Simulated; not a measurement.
All cells: G0W0@PBE, full frequency by contour deformation, all-electron datasets in plane waves (scalar-relativistic, Gaussian nuclei); response cutoff 200 eV, empty bands to 200 eV, primitive cells on a 4×4×4 mesh, no spin-orbit coupling. Band edges are those of the mesh. The mesh is coarse, the sums aren't at the basis limit and many cells are compressed or hypothetical, so the values aren't those of the ambient crystals.

(1) Order these cells by the G0W0 gap between the Kohn-Sham band edges, smallest first.
A. TiO2 (Fm-3m), 3 atoms, 8.4 Å³ an atom
B. BAs (F-43m), 2 atoms, 13.3 Å³ an atom
C. CaS (Fm-3m), 2 atoms, 20.7 Å³ an atom
D. BaS (Fm-3m), 2 atoms, 31.6 Å³ an atom

## Answers

(1) B (1.97 eV), A (2.48 eV), D (3.46 eV), C (3.74 eV).

Model cells at fixed atoms, which needn't be the relaxed known crystals. The mesh overscreens BAs strongly, which shrinks the G0W0 correction.
